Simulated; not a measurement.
**LuIO: relaxation**

input.yaml:

```yaml
crystal:
  lattice:
    - [8.13371119, 0.000623, -0.04514067]
    - [0.0003115, 3.97056177, -0.04026817]
    - [-0.05375118, -0.09589842, 9.28531816]
  atoms:
    - { symbol: Lu, position: [0.362682, 0.743067, 0.399484] }
    - { symbol: Lu, position: [0.867644, 0.788497, 0.369824] }
    - { symbol: Lu, position: [0.134293, 0.265273, 0.60743] }
    - { symbol: Lu, position: [0.630212, 0.256874, 0.61577] }
    - { symbol: I, position: [0.129484, 0.321035, 0.171106] }
    - { symbol: I, position: [0.62934, 0.2619, 0.161496] }
    - { symbol: I, position: [0.356896, 0.792881, 0.820109] }
    - { symbol: I, position: [0.88265, 0.755964, 0.822015] }
    - { symbol: O, position: [0.378133, 0.191729, 0.505258] }
    - { symbol: O, position: [0.891336, 0.234857, 0.483365] }
    - { symbol: O, position: [0.130166, 0.746401, 0.458472] }
    - { symbol: O, position: [0.609195, 0.732715, 0.512643] }
kpoints:
  mp_grid: { grid: [3, 5, 2], shift: [0.0, 0.5, 0.0] }
magnetization:
  spin_polarized: false
scf:
  occupations: { method: fermi_dirac }
  lower_state_search: "off"
hamiltonian:
  pseudopotentials: { kind: paw }
  xc: r2scan
basis:
  ecutwfc: 500
  fft_grid_basis: typed
relax:
  max_steps: 40
  cell: { p_target: 0.0 }
output:
  forces: true
  stress: true
  eigenvalues: true
  populations: true
  elf: true
  write_potential: true
  volumetric_format: npy
  dos:
    e_range: [-12, 8]
    de: 0.05
    projected: { site_lists: { I: [I], Lu: [Lu], O: [O] } }
  bader: false
checkpoint:
  read: saved_state
```

The command:

```bash
dft run input.yaml --threads 2 --pin off --max-ram 3584MiB --backend cpu --events-out ev --progress --plain --runs-dir out
```

Origin of the cell: a known structure type with other elements, at an estimated volume, so it need not be a known compound.

The smearing width isn't typed, so it takes its default of 0.1 eV.

The saved state is a converged single point of the same cell.

Steps («new basis» is an SCF on plane waves selected anew at the same cell):

```csv
step,ΔF (meV/atom),max force component (eV/Å),P (GPa),volume (Å³),SCF iterations,step was
1,0.0,3.041,-4.15,299.83,9,accepted
2,-145.2,1.163,-1.64,284.61,10,accepted
3,-187.3,0.410,-0.84,288.74,10,accepted
4,-192.6,0.026,-0.05,284.10,8,accepted
5,-192.6,0.007,0.02,283.44,8,accepted
6,-192.2,0.008,0.02,283.44,7,new basis
```

Before:

Space group P1 (No. 1); the run's cell has a = 8.134 Å, b = 3.971 Å, c = 9.286 Å, α = 91.17°, β = 90.65°, γ = 89.99°. Shortest distances: Lu–O 1.97 Å, O–O 2.62 Å, I–O 3.13 Å, I–Lu 3.27 Å, Lu–Lu 3.32 Å.

The relaxed structure.

Space group Pma2 (No. 28); the run's cell has a = 7.717 Å, b = 3.855 Å, c = 9.527 Å, α = 89.98°, β = 90.01°, γ = 90.00°. Shortest distances: Lu–O 2.20 Å, O–O 2.73 Å, I–Lu 3.30 Å, Lu–Lu 3.45 Å, I–O 3.51 Å.

```xyz
12
Lattice="7.7174 0.0000 -0.0016 0.0000 3.8553 0.0000 0.0001 0.0034 9.5266" Properties=species:S:1:pos:R:3 pbc="T T T"
Lu    2.8951    2.9225    3.6442
Lu    6.7537    2.9224    3.6433
Lu    0.9662    0.9960    5.7659
Lu    4.8250    0.9934    5.7652
I     0.9655    1.0317    1.7444
I     4.8242    0.9575    1.7436
I     2.8960    2.9251    7.6650
I     6.7545    2.9203    7.6641
O     2.8954    0.9949    4.7053
O     6.7540    0.9946    4.7044
O     0.9660    2.9246    4.7046
O     4.8247    2.9201    4.7039
```

- Free energy lowered by: 192.2 meV/atom
- Volume change: -5.47 %
- Final pressure: 0.02 GPa
- Relaxation steps listed: 6
- Gap on the mesh: 3.71 eV

Caveats: no spin-orbit coupling, though heavy elements are present.

The run took 12 min on 2 threads of Arm Neoverse V1, on a shared host, peak memory 1.4 GiB, from a saved density.
